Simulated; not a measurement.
Na3P in the BiF3-type structure (r2SCAN geometry), in the program:

```
Na P
1.0
     0.00000    3.45812    3.45812
     3.45812    0.00000    3.45812
     3.45812    3.45812    0.00000
Na P
3 1
Direct
  0.25000 0.25000 0.25000
  0.75000 0.75000 0.75000
  0.50000 0.50000 0.50000
  0.00000 0.00000 0.00000
```

G0W0@PBE with 311 empty bands, a screening cutoff of 140 eV and a 4×4×4 mesh (PAW, contour deformation) gives 1.281 eV over the mesh points, from a PBE gap of 0.679 eV; it sums over 327 bands with 331 plane waves in the screening and a wave cutoff of 420 eV. The G0W0 figures hold for the stated bands, cutoff and mesh and aren't extrapolated. All values are calculated for a non-magnetic cell, which may be hypothetical.

**Question.** Estimate the gap with starting point r2SCAN, with them a wave cutoff of 500 eV.

**Answer.** 1.744 eV (+0.463 eV), from a Kohn-Sham gap of 1.298 eV.

**Question.** Another run gave a Kohn-Sham gap of 0.676 eV and a G0W0 gap of 1.255 eV, summing over 327 bands with 331 plane waves in the screening and a wave cutoff of 1197 eV. What was changed?

**Answer.** Potentials of the kind norm-conserving, with them a wave cutoff of 1197 eV. The wave cutoff gives it away.

**Question.** Estimate the gap with empty bands 571, screening cutoff 210 eV.

**Answer.** 1.298 eV (+0.017 eV), from a Kohn-Sham gap of 0.679 eV.

**Question.** Another run gave a Kohn-Sham gap of 0.679 eV and a G0W0 gap of 1.239 eV, summing over 150 bands with 137 plane waves in the screening and a wave cutoff of 420 eV. What was changed?

**Answer.** Empty bands 134, screening cutoff 80 eV. The counts of bands and plane waves show that both rose or fell; the cutoff follows only within a few eV.

Time and hardware: 5 timed runs behind this (inputs of 4 atoms) took 13 s to 5.4 min of wall time each (median 70 s), on 2 threads of Arm Neoverse V2. Launch command: `dft run input.yaml --threads 2 --pin off --max-ram 3686MiB --backend cpu --events-out ev --progress --plain --runs-dir out`. The hosts were shared with other jobs. The program was a development build.
